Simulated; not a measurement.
# SnAu: a short molecular-dynamics run, part 2 of 2

What does SnAu do over 20 steps of 1 fs at constant energy, with velocities drawn for 100 K? The cell is a distorted structure of 4 atoms, taken as it stands, without a relaxation.

DFT PBE, plane waves, PAW, scalar-relativistic, no spin polarisation. The steps go on from the part before.

**3. More of the same log**

Output, continued:

```text
SCF iter   2: F=-38347.259845 eV  HF=-38347.259845 eV  |F-HF|=1.89e-10  |Δ(HF+E_count)|=  8.15e-10  Δρ=4.57e-7  dr2=2.33e-10  ethr=5.41e-12  ⟨swp⟩=4.4  Hψ=3268  notcnv=0
SCF 8 converged in 2 iterations: F = -38347.259845 eV  dr2 = 2.33e-10
md step     7: t =     7.00 fs  T =   189.0 K  F+E_penalty+E_count = -38347.25984536 eV  E_kin = 0.073297 eV  conserved = -38347.18654859 eV  (2 SCF iters)
SCF iter   1: F=—  HF=-38347.266842 eV  |F-HF|=—  |Δ(HF+E_count)|=         —  Δρ=1.71e-6  dr2=3.31e-9  ethr=6.06e-11  ⟨swp⟩=1.1  Hψ=1460  notcnv=0  defer=32
preconditioner: auto → LDOS  [metal: Δε(μ)=0.093 eV  Ē_g=15.563 eV  σ=0.100 eV  W_gap=0.44  n_scr=22 (ndim 8)  ℏωp=27.1 eV  f_vac=0.029  D(μ)=1.32/eV (n_scr^D=2)  β→1.0]
SCF iter   2: F=—  HF=-38347.266842 eV  |F-HF|=—  |Δ(HF+E_count)|=  4.80e-10  Δρ=1.95e-6  dr2=4.33e-9  ethr=5.02e-12  ⟨swp⟩=5.0  Hψ=3566  notcnv=0
SCF iter   3: F=-38347.266842 eV  HF=-38347.266842 eV  |F-HF|=2.91e-11  |Δ(HF+E_count)|=   1.27e-9  Δρ=1.67e-7  dr2=3.19e-11  ethr=5.02e-12  ⟨swp⟩=3.0  Hψ=3953  notcnv=0
SCF 9 converged in 3 iterations: F = -38347.266842 eV  dr2 = 3.19e-11
md step     8: t =     8.00 fs  T =   207.1 K  F+E_penalty+E_count = -38347.26684175 eV  E_kin = 0.080292 eV  conserved = -38347.18654998 eV  (3 SCF iters)
SCF iter   1: F=—  HF=-38347.274293 eV  |F-HF|=—  |Δ(HF+E_count)|=         —  Δρ=1.44e-6  dr2=2.37e-9  ethr=6.06e-11  ⟨swp⟩=1.1  Hψ=1462  notcnv=0  defer=35
preconditioner: auto → LDOS  [metal: Δε(μ)=0.092 eV  Ē_g=15.562 eV  σ=0.100 eV  W_gap=0.43  n_scr=22 (ndim 8)  ℏωp=27.1 eV  f_vac=0.029  D(μ)=1.32/eV (n_scr^D=2)  β→1.0]
SCF iter   2: F=-38347.274293 eV  HF=-38347.274293 eV  |F-HF|=1.46e-10  |Δ(HF+E_count)|=  6.26e-10  Δρ=3.65e-7  dr2=1.65e-10  ethr=3.59e-12  ⟨swp⟩=4.1  Hψ=3260  notcnv=0
SCF 10 converged in 2 iterations: F = -38347.274293 eV  dr2 = 1.65e-10
md step     9: t =     9.00 fs  T =   226.3 K  F+E_penalty+E_count = -38347.27429264 eV  E_kin = 0.087741 eV  conserved = -38347.18655144 eV  (2 SCF iters)
iter 1 solved again at ethr=3.47e-8 eV; its pass at ethr=3.10e-3 eV (dr2=2.29e-5 eV) is discarded
SCF iter   1: F=—  HF=-38347.282172 eV  |F-HF|=—  |Δ(HF+E_count)|=         —  Δρ=1.75e-4  dr2=2.41e-5  ethr=3.47e-8  ⟨swp⟩=1.2  Hψ=3799  notcnv=0
preconditioner: auto → LDOS  [metal: Δε(μ)=0.090 eV  Ē_g=15.561 eV  σ=0.100 eV  W_gap=0.43  n_scr=22 (ndim 8)  ℏωp=27.1 eV  f_vac=0.029  D(μ)=1.32/eV (n_scr^D=2)  β→1.0]
SCF iter   2: F=—  HF=-38347.282187 eV  |F-HF|=—  |Δ(HF+E_count)|=   1.49e-5  Δρ=1.28e-4  dr2=2.92e-5  ethr=3.47e-8  ⟨swp⟩=2.4  Hψ=1845  notcnv=0
SCF iter   3: F=—  HF=-38347.282167 eV  |F-HF|=—  |Δ(HF+E_count)|=   2.03e-5  Δρ=1.98e-5  dr2=6.03e-7  ethr=3.47e-8  ⟨swp⟩=2.0  Hψ=1691  notcnv=0
SCF iter   4: F=—  HF=-38347.282175 eV  |F-HF|=—  |Δ(HF+E_count)|=   7.92e-6  Δρ=8.56e-6  dr2=1.15e-7  ethr=9.13e-10  ⟨swp⟩=2.0  Hψ=1847  notcnv=0
SCF iter   5: F=-38347.282175 eV  HF=-38347.282175 eV  |F-HF|=8.59e-10  |Δ(HF+E_count)|=   3.50e-8  Δρ=1.42e-6  dr2=1.92e-9  ethr=6.06e-12  ⟨swp⟩=3.5  Hψ=4585  notcnv=0
SCF 11 converged in 5 iterations: F = -38347.282175 eV  dr2 = 1.92e-9
md step    10: t =    10.00 fs  T =   246.6 K  F+E_penalty+E_count = -38347.28217456 eV  E_kin = 0.095622 eV  conserved = -38347.18655297 eV  (5 SCF iters)
SCF iter   1: F=—  HF=-38347.290463 eV  |F-HF|=—  |Δ(HF+E_count)|=         —  Δρ=4.49e-6  dr2=1.96e-8  ethr=6.06e-11  ⟨swp⟩=2.5  Hψ=1637  notcnv=0  defer=16
preconditioner: auto → LDOS  [metal: Δε(μ)=0.089 eV  Ē_g=15.560 eV  σ=0.100 eV  W_gap=0.42  n_scr=22 (ndim 8)  ℏωp=27.1 eV  f_vac=0.029  D(μ)=1.32/eV (n_scr^D=2)  β→1.0]
SCF iter   2: F=—  HF=-38347.290463 eV  |F-HF|=—  |Δ(HF+E_count)|=   1.28e-9  Δρ=2.07e-6  dr2=5.06e-9  ethr=2.96e-11  ⟨swp⟩=2.0  Hψ=2055  notcnv=0  defer=15
SCF iter   3: F=-38347.290463 eV  HF=-38347.290463 eV  |F-HF|=3.13e-10  |Δ(HF+E_count)|=   1.43e-9  Δρ=6.61e-7  dr2=5.12e-10  ethr=6.06e-12  ⟨swp⟩=5.0  Hψ=3417  notcnv=0
SCF 12 converged in 3 iterations: F = -38347.290463 eV  dr2 = 5.12e-10
md step    11: t =    11.00 fs  T =   268.0 K  F+E_penalty+E_count = -38347.29046312 eV  E_kin = 0.103909 eV  conserved = -38347.18655455 eV  (3 SCF iters)
SCF iter   1: F=—  HF=-38347.299133 eV  |F-HF|=—  |Δ(HF+E_count)|=         —  Δρ=3.86e-6  dr2=1.98e-8  ethr=2.96e-10  ⟨swp⟩=1.5  Hψ=1675  notcnv=0  defer=45
preconditioner: auto → LDOS  [metal: Δε(μ)=0.087 eV  Ē_g=15.559 eV  σ=0.100 eV  W_gap=0.42  n_scr=22 (ndim 8)  ℏωp=27.1 eV  f_vac=0.029  D(μ)=1.32/eV (n_scr^D=2)  β→1.0]
SCF iter   2: F=—  HF=-38347.299133 eV  |F-HF|=—  |Δ(HF+E_count)|=   2.52e-9  Δρ=1.98e-6  dr2=4.91e-9  ethr=3.00e-11  ⟨swp⟩=2.0  Hψ=1899  notcnv=0  defer=45
SCF iter   3: F=-38347.299133 eV  HF=-38347.299133 eV  |F-HF|=8.73e-11  |Δ(HF+E_count)|=   1.32e-9  Δρ=3.39e-7  dr2=1.19e-10  ethr=6.06e-12  ⟨swp⟩=4.5  Hψ=3280  notcnv=0
SCF 13 converged in 3 iterations: F = -38347.299133 eV  dr2 = 1.19e-10
md step    12: t =    12.00 fs  T =   290.3 K  F+E_penalty+E_count = -38347.29913304 eV  E_kin = 0.112577 eV  conserved = -38347.18655616 eV  (3 SCF iters)
SCF iter   1: F=—  HF=-38347.308158 eV  |F-HF|=—  |Δ(HF+E_count)|=         —  Δρ=2.15e-6  dr2=7.57e-9  ethr=3.00e-10  ⟨swp⟩=1.2  Hψ=1578  notcnv=0  defer=44
preconditioner: auto → LDOS  [metal: Δε(μ)=0.086 eV  Ē_g=15.558 eV  σ=0.100 eV  W_gap=0.41  n_scr=22 (ndim 8)  ℏωp=27.1 eV  f_vac=0.029  D(μ)=1.32/eV (n_scr^D=2)  β→1.0]
SCF iter   2: F=-38347.308158 eV  HF=-38347.308158 eV  |F-HF|=5.46e-10  |Δ(HF+E_count)|=   1.59e-9  Δρ=6.97e-7  dr2=6.07e-10  ethr=6.06e-12  ⟨swp⟩=2.5  Hψ=3933  notcnv=0
SCF 14 converged in 2 iterations: F = -38347.308158 eV  dr2 = 6.07e-10
md step    13: t =    13.00 fs  T =   313.6 K  F+E_penalty+E_count = -38347.30815826 eV  E_kin = 0.121600 eV  conserved = -38347.18655782 eV  (2 SCF iters)
SCF iter   1: F=—  HF=-38347.317512 eV  |F-HF|=—  |Δ(HF+E_count)|=         —  Δρ=3.15e-6  dr2=1.25e-8  ethr=1.15e-10  ⟨swp⟩=1.1  Hψ=1461  notcnv=0  defer=46
preconditioner: auto → LDOS  [metal: Δε(μ)=0.084 eV  Ē_g=15.557 eV  σ=0.100 eV  W_gap=0.40  n_scr=22 (ndim 8)  ℏωp=27.1 eV  f_vac=0.029  D(μ)=1.31/eV (n_scr^D=2)  β→1.0]
SCF iter   2: F=—  HF=-38347.317512 eV  |F-HF|=—  |Δ(HF+E_count)|=  9.90e-10  Δρ=2.48e-6  dr2=7.73e-9  ethr=1.90e-11  ⟨swp⟩=2.0  Hψ=1977  notcnv=0  defer=46
SCF iter   3: F=-38347.317512 eV  HF=-38347.317512 eV  |F-HF|=8.37e-10  |Δ(HF+E_count)|=   2.15e-9  Δρ=8.89e-7  dr2=9.51e-10  ethr=6.06e-12  ⟨swp⟩=2.5  Hψ=3745  notcnv=0
SCF 15 converged in 3 iterations: F = -38347.317512 eV  dr2 = 9.51e-10
md step    14: t =    14.00 fs  T =   337.7 K  F+E_penalty+E_count = -38347.31751207 eV  E_kin = 0.130953 eV  conserved = -38347.18655951 eV  (3 SCF iters)
SCF iter   1: F=—  HF=-38347.327167 eV  |F-HF|=—  |Δ(HF+E_count)|=         —  Δρ=5.14e-6  dr2=3.19e-8  ethr=1.90e-10  ⟨swp⟩=1.2  Hψ=1462  notcnv=0  defer=46
preconditioner: auto → LDOS  [metal: Δε(μ)=0.082 eV  Ē_g=15.556 eV  σ=0.100 eV  W_gap=0.39  n_scr=22 (ndim 8)  ℏωp=27.1 eV  f_vac=0.029  D(μ)=1.31/eV (n_scr^D=2)  β→1.0]
SCF iter   2: F=-38347.327167 eV  HF=-38347.327167 eV  |F-HF|=2.04e-10  |Δ(HF+E_count)|=   9.58e-9  Δρ=4.48e-7  dr2=2.30e-10  ethr=6.06e-12  ⟨swp⟩=3.0  Hψ=4785  notcnv=0
SCF 16 converged in 2 iterations: F = -38347.327167 eV  dr2 = 2.30e-10
md step    15: t =    15.00 fs  T =   362.6 K  F+E_penalty+E_count = -38347.32716715 eV  E_kin = 0.140606 eV  conserved = -38347.18656123 eV  (2 SCF iters)
SCF iter   1: F=—  HF=-38347.337096 eV  |F-HF|=—  |Δ(HF+E_count)|=         —  Δρ=4.08e-6  dr2=1.86e-8  ethr=4.83e-10  ⟨swp⟩=1.1  Hψ=1501  notcnv=0  defer=46
preconditioner: auto → LDOS  [metal: Δε(μ)=0.080 eV  Ē_g=15.555 eV  σ=0.100 eV  W_gap=0.39  n_scr=22 (ndim 8)  ℏωp=27.1 eV  f_vac=0.029  D(μ)=1.31/eV (n_scr^D=2)  β→1.0]
SCF iter   2: F=—  HF=-38347.337096 eV  |F-HF|=—  |Δ(HF+E_count)|=  7.35e-10  Δρ=3.82e-6  dr2=1.63e-8  ethr=2.82e-11  ⟨swp⟩=2.0  Hψ=2107  notcnv=0  defer=46
SCF iter   3: F=-38347.337096 eV  HF=-38347.337096 eV  |F-HF|=1.46e-11  |Δ(HF+E_count)|=   5.00e-9  Δρ=9.64e-8  dr2=1.05e-11  ethr=6.06e-12  ⟨swp⟩=3.1  Hψ=4302  notcnv=0
SCF 17 converged in 3 iterations: F = -38347.337096 eV  dr2 = 1.05e-11
md step    16: t =    16.00 fs  T =   388.2 K  F+E_penalty+E_count = -38347.33709572 eV  E_kin = 0.150533 eV  conserved = -38347.18656297 eV  (3 SCF iters)
SCF iter   1: F=—  HF=-38347.347270 eV  |F-HF|=—  |Δ(HF+E_count)|=         —  Δρ=2.09e-6  dr2=4.46e-9  ethr=2.82e-10  ⟨swp⟩=1.1  Hψ=1537  notcnv=0  defer=46
preconditioner: auto → LDOS  [metal: Δε(μ)=0.078 eV  Ē_g=15.554 eV  σ=0.100 eV  W_gap=0.38  n_scr=22 (ndim 8)  ℏωp=27.1 eV  f_vac=0.029  D(μ)=1.31/eV (n_scr^D=2)  β→1.0]
SCF iter   2: F=-38347.347270 eV  HF=-38347.347270 eV  |F-HF|=5.53e-10  |Δ(HF+E_count)|=   1.32e-9  Δρ=6.76e-7  dr2=5.93e-10  ethr=6.06e-12  ⟨swp⟩=2.2  Hψ=3911  notcnv=0
SCF 18 converged in 2 iterations: F = -38347.347270 eV  dr2 = 5.93e-10
md step    17: t =    17.00 fs  T =   414.4 K  F+E_penalty+E_count = -38347.34726963 eV  E_kin = 0.160705 eV  conserved = -38347.18656472 eV  (2 SCF iters)
SCF iter   1: F=—  HF=-38347.357660 eV  |F-HF|=—  |Δ(HF+E_count)|=         —  Δρ=2.27e-6  dr2=6.69e-9  ethr=6.76e-11  ⟨swp⟩=1.1  Hψ=1459  notcnv=0  defer=46
preconditioner: auto → LDOS  [metal: Δε(μ)=0.077 eV  Ē_g=15.554 eV  σ=0.100 eV  W_gap=0.37  n_scr=22 (ndim 8)  ℏωp=27.1 eV  f_vac=0.029  D(μ)=1.31/eV (n_scr^D=2)  β→1.0]
SCF iter   2: F=—  HF=-38347.357660 eV  |F-HF|=—  |Δ(HF+E_count)|=  1.82e-10  Δρ=2.22e-6  dr2=6.64e-9  ethr=1.01e-11  ⟨swp⟩=2.1  Hψ=1929  notcnv=0  defer=46
SCF iter   3: F=-38347.357660 eV  HF=-38347.357660 eV  |F-HF|=8.88e-10  |Δ(HF+E_count)|=   2.02e-9  Δρ=8.42e-7  dr2=9.41e-10  ethr=6.06e-12  ⟨swp⟩=2.7  Hψ=3681  notcnv=0
SCF 19 converged in 3 iterations: F = -38347.357660 eV  dr2 = 9.41e-10
md step    18: t =    18.00 fs  T =   441.2 K  F+E_penalty+E_count = -38347.35766041 eV  E_kin = 0.171094 eV  conserved = -38347.18656649 eV  (3 SCF iters)
SCF iter   1: F=—  HF=-38347.368239 eV  |F-HF|=—  |Δ(HF+E_count)|=         —  Δρ=4.68e-6  dr2=2.85e-8  ethr=1.01e-10  ⟨swp⟩=1.2  Hψ=1467  notcnv=0  defer=46
preconditioner: auto → LDOS  [metal: Δε(μ)=0.075 eV  Ē_g=15.553 eV  σ=0.100 eV  W_gap=0.36  n_scr=22 (ndim 8)  ℏωp=27.1 eV  f_vac=0.029  D(μ)=1.31/eV (n_scr^D=2)  β→1.0]
SCF iter   2: F=-38347.368239 eV  HF=-38347.368239 eV  |F-HF|=1.89e-10  |Δ(HF+E_count)|=   9.98e-9  Δρ=3.85e-7  dr2=2.04e-10  ethr=6.06e-12  ⟨swp⟩=3.0  Hψ=4558  notcnv=0
SCF 20 converged in 2 iterations: F = -38347.368239 eV  dr2 = 2.04e-10
md step    19: t =    19.00 fs  T =   468.5 K  F+E_penalty+E_count = -38347.36823943 eV  E_kin = 0.181671 eV  conserved = -38347.18656827 eV  (2 SCF iters)
iter 1 solved again at ethr=5.58e-7 eV; its pass at ethr=3.10e-3 eV (dr2=3.68e-4 eV) is discarded
SCF iter   1: F=—  HF=-38347.378993 eV  |F-HF|=—  |Δ(HF+E_count)|=         —  Δρ=2.50e-4  dr2=5.29e-5  ethr=5.58e-7  ⟨swp⟩=3.1  Hψ=5226  notcnv=0
preconditioner: auto → LDOS  [metal: Δε(μ)=0.073 eV  Ē_g=15.550 eV  σ=0.100 eV  W_gap=0.35  n_scr=22 (ndim 8)  ℏωp=27.1 eV  f_vac=0.029  D(μ)=1.32/eV (n_scr^D=2)  β→1.0]
SCF iter   2: F=—  HF=-38347.379007 eV  |F-HF|=—  |Δ(HF+E_count)|=   1.45e-5  Δρ=1.97e-4  dr2=6.97e-5  ethr=8.02e-8  ⟨swp⟩=2.1  Hψ=1827  notcnv=0
SCF iter   3: F=—  HF=-38347.378979 eV  |F-HF|=—  |Δ(HF+E_count)|=   2.83e-5  Δρ=2.80e-5  dr2=1.09e-6  ethr=8.02e-8  ⟨swp⟩=2.0  Hψ=1692  notcnv=0
SCF iter   4: F=—  HF=-38347.378978 eV  |F-HF|=—  |Δ(HF+E_count)|=   8.17e-7  Δρ=1.25e-5  dr2=2.43e-7  ethr=1.65e-9  ⟨swp⟩=2.0  Hψ=1848  notcnv=0
SCF iter   5: F=—  HF=-38347.378978 eV  |F-HF|=—  |Δ(HF+E_count)|=   7.40e-8  Δρ=2.20e-6  dr2=4.77e-9  ethr=3.68e-10  ⟨swp⟩=2.0  Hψ=1691  notcnv=0
SCF iter   6: F=-38347.378978 eV  HF=-38347.378978 eV  |F-HF|=3.93e-10  |Δ(HF+E_count)|=  1.67e-10  Δρ=6.72e-7  dr2=5.93e-10  ethr=6.06e-12  ⟨swp⟩=4.9  Hψ=3352  notcnv=0
SCF 21 converged in 6 iterations: F = -38347.378978 eV  dr2 = 5.93e-10
md step    20: t =    20.00 fs  T =   496.2 K  F+E_penalty+E_count = -38347.37897792 eV  E_kin = 0.192408 eV  conserved = -38347.18657005 eV  (6 SCF iters)
SCF converged after 6 iterations
Free energy (F): -38347.378978 eV
Harris-Foulkes:  -38347.378978 eV  (|F-HF|=3.93e-10)
Internal energy: -38347.372400 eV  (E = F + TS)
E sigma→0 (E₀):  -38347.375689 eV
Entropy (-TS):   -0.006578 eV (-1.645 meV/atom)
Fermi energy:    13.445059 eV
--- Per-component energies (eV) ---
  E_band       = -796.438659
  E_kinetic    = 1584.274836
  E_local      = -6623.438804  (includes V_loc(G=0)·N_el)
  E_nonlocal   = 80.608270
  E_hartree    = 3170.255186
  E_xc         = -1222.369126
  E_vxc        = -744.288077  (∫ρ·V_xc dr)
  E_paw        = -27686.004010  (= ΣΔE_a)
  E_vpaw       = -1434.108998  (= ΣTr[D̂ρ^β])
  E_aug_tail   = 0.002807  (compensation charges beyond the density's cutoff)
  E_ewald      = -7650.701559
  E_smearing   = -0.006578  (= −TS)
  E_closure    = 0.000000  (closes the sum)
  Σ components = -38347.378978   (vs F -38347.378978, Δ=0.00e0)
--- Forces (eV/Å), atoms counted from 1 ---
  atom   1  Au    -0.26535303    -0.29622299     1.30360313
  atom   2  Au    -0.15152961    -0.07094928    -0.90397310
  atom   3  Sn     0.04027115    -0.19071724    -1.38139821
  atom   4  Sn     0.37664746     0.55789927     0.98176449
  max |Σ_I F_I| component: 3.60e-5 eV/Å
--- MD trajectory: 20 steps, t = 0.0 → 20.0 fs ---
  final state: T = 496.2 K   F+E_penalty+E_count = -38347.37897792 eV   E_kin = 0.192408 eV
  conserved energy: peak-to-peak 2.897e-5 eV (7.242e-6 eV/atom) over 20.0 fs
```

It took 49 s on 2 threads of an x86-64 CPU, shared host; peak memory 0.56 GiB.

**4. The trajectory**

The trajectory, step by step (energies from step 0); msd is the mean square displacement from the start, the centre of mass held:

| time (fs) | T (K) | potential energy change (meV/atom) | total energy change (meV/atom) | msd Sn (Å²) | msd Au (Å²) |
| --- | --- | --- | --- | --- | --- |
| 0.0 | 100 | 0.0 | 0.00 | 0.000 | 0.000 |
| 1.0 | 108 | -0.8 | 0.00 | 0.000 | 0.000 |
| 2.0 | 118 | -1.8 | 0.00 | 0.000 | 0.000 |
| 3.0 | 130 | -2.9 | 0.00 | 0.000 | 0.000 |
| 4.0 | 142 | -4.1 | 0.00 | 0.000 | 0.000 |
| 5.0 | 157 | -5.5 | 0.00 | 0.000 | 0.000 |
| 6.0 | 172 | -7.0 | 0.00 | 0.000 | 0.000 |
| 7.0 | 189 | -8.6 | 0.00 | 0.000 | 0.000 |
| 8.0 | 207 | -10.4 | 0.00 | 0.000 | 0.000 |
| 9.0 | 226 | -12.2 | 0.00 | 0.000 | 0.000 |
| 10.0 | 247 | -14.2 | 0.00 | 0.000 | 0.000 |
| 11.0 | 268 | -16.3 | 0.00 | 0.000 | 0.000 |
| 12.0 | 290 | -18.5 | 0.00 | 0.000 | 0.000 |
| 13.0 | 314 | -20.7 | 0.00 | 0.000 | 0.000 |
| 14.0 | 338 | -23.0 | 0.00 | 0.001 | 0.000 |
| 15.0 | 363 | -25.5 | 0.00 | 0.001 | 0.000 |
| 16.0 | 388 | -27.9 | -0.01 | 0.001 | 0.001 |
| 17.0 | 414 | -30.5 | -0.01 | 0.001 | 0.001 |
| 18.0 | 441 | -33.1 | -0.01 | 0.001 | 0.001 |
| 19.0 | 468 | -35.7 | -0.01 | 0.001 | 0.001 |
| 20.0 | 496 | -38.4 | -0.01 | 0.001 | 0.001 |

time (fs), T (K) and a bar:
```
      0.0        100 
      1.0        108 #
      2.0        118 #
      3.0        130 ##
      4.0        142 ###
      5.0        157 ####
      6.0        172 #####
      7.0        189 #######
      8.0        207 ########
      9.0        226 ##########
     10.0        247 ###########
     11.0        268 #############
     12.0        290 ##############
     13.0        314 ################
     14.0        338 ##################
     15.0        363 ####################
     16.0        388 ######################
     17.0        414 ########################
     18.0        441 ##########################
     19.0        468 ############################
     20.0        496 ##############################
```

**5. Positions and forces**

Extended XYZ, with forces in eV/Å:

```xyz
4
Lattice="4.448 0.108 -0.007 -2.131 3.744 -0.123 -0.008 -0.186 5.582" Properties=species:S:1:pos:R:3:forces:R:3 pbc="T T T" time_fs=2.0 T=118 dE=-0.0071
Au    0.299    0.009    5.400   -0.322   -0.323    1.864
Au    2.278    3.722    2.662   -0.011   -0.178   -1.311
Sn    0.121    2.447    1.647   -0.223   -0.273   -1.560
Sn    2.214    1.152    3.917    0.556    0.774    1.007
4
Lattice="4.448 0.108 -0.007 -2.131 3.744 -0.123 -0.008 -0.186 5.582" Properties=species:S:1:pos:R:3:forces:R:3 pbc="T T T" time_fs=5.0 T=157 dE=-0.0220
Au    0.298    0.010    5.403   -0.313   -0.315    1.803
Au    2.280    3.719    2.661   -0.037   -0.165   -1.270
Sn    0.117    2.447    1.645   -0.183   -0.269   -1.547
Sn    2.217    1.154    3.917    0.533    0.749    1.013
4
Lattice="4.448 0.108 -0.007 -2.131 3.744 -0.123 -0.008 -0.186 5.582" Properties=species:S:1:pos:R:3:forces:R:3 pbc="T T T" time_fs=8.0 T=207 dE=-0.0415
Au    0.296    0.012    5.407   -0.304   -0.308    1.728
Au    2.283    3.717    2.659   -0.061   -0.150   -1.216
Sn    0.112    2.446    1.642   -0.140   -0.261   -1.527
Sn    2.220    1.156    3.917    0.506    0.719    1.016
4
Lattice="4.448 0.108 -0.007 -2.131 3.744 -0.123 -0.008 -0.186 5.582" Properties=species:S:1:pos:R:3:forces:R:3 pbc="T T T" time_fs=10.0 T=247 dE=-0.0569
Au    0.295    0.012    5.410   -0.298   -0.304    1.670
Au    2.284    3.715    2.657   -0.077   -0.139   -1.174
Sn    0.109    2.446    1.639   -0.111   -0.253   -1.510
Sn    2.223    1.158    3.918    0.486    0.696    1.015
4
Lattice="4.448 0.108 -0.007 -2.131 3.744 -0.123 -0.008 -0.186 5.582" Properties=species:S:1:pos:R:3:forces:R:3 pbc="T T T" time_fs=12.0 T=290 dE=-0.0738
Au    0.294    0.013    5.414   -0.291   -0.301    1.606
Au    2.286    3.714    2.655   -0.093   -0.127   -1.128
Sn    0.106    2.445    1.635   -0.082   -0.244   -1.490
Sn    2.225    1.160    3.919    0.466    0.672    1.012
4
Lattice="4.448 0.108 -0.007 -2.131 3.744 -0.123 -0.008 -0.186 5.582" Properties=species:S:1:pos:R:3:forces:R:3 pbc="T T T" time_fs=15.0 T=363 dE=-0.1018
Au    0.292    0.014    5.419   -0.282   -0.298    1.501
Au    2.288    3.711    2.652   -0.116   -0.107   -1.050
Sn    0.102    2.444    1.629   -0.036   -0.227   -1.455
Sn    2.229    1.163    3.921    0.433    0.632    1.005
4
Lattice="4.448 0.108 -0.007 -2.131 3.744 -0.123 -0.008 -0.186 5.582" Properties=species:S:1:pos:R:3:forces:R:3 pbc="T T T" time_fs=18.0 T=441 dE=-0.1323
Au    0.290    0.015    5.426   -0.272   -0.296    1.385
Au    2.290    3.709    2.648   -0.137   -0.086   -0.965
Sn    0.098    2.443    1.622    0.010   -0.206   -1.413
Sn    2.233    1.167    3.923    0.400    0.588    0.992
4
Lattice="4.448 0.108 -0.007 -2.131 3.744 -0.123 -0.008 -0.186 5.582" Properties=species:S:1:pos:R:3:forces:R:3 pbc="T T T" time_fs=20.0 T=496 dE=-0.1537
Au    0.289    0.015    5.430   -0.265   -0.296    1.304
Au    2.291    3.707    2.645   -0.152   -0.071   -0.904
Sn    0.095    2.442    1.617    0.040   -0.191   -1.381
Sn    2.236    1.170    3.926    0.377    0.558    0.982
```

**6. Results**

What follows sums up all 2 parts.

```
                             quantity                          value
                               length               20 steps of 1 fs
     temperature, first and last step                  100 and 496 K
             temperature, second half  mean 366 K, from 247 to 496 K
        potential energy, second half    -26 meV/atom from the start
   largest change of the total energy                  0.01 meV/atom
mean square displacement, second half          Sn 0.001, Au 0.001 Å²
```

In words: The temperature starts at 100 K and averages 366 K in the second half, where it still rises, from 247 to 496 K; the start was no minimum (force components up to 1.9 eV/Å), and the potential energy that it sheds (26 meV/atom) turns into motion. The total energy strays from its start by at most 0.01 meV/atom, under 0.1 % of the mean kinetic energy, so a step of 1 fs is short enough over this time. The farthest move is 0.04 Å, against a mean nearest distance of 2.7 Å at the start: no atom has changed site so far. Averages from a run of 20 fs with 4 atoms are rough.
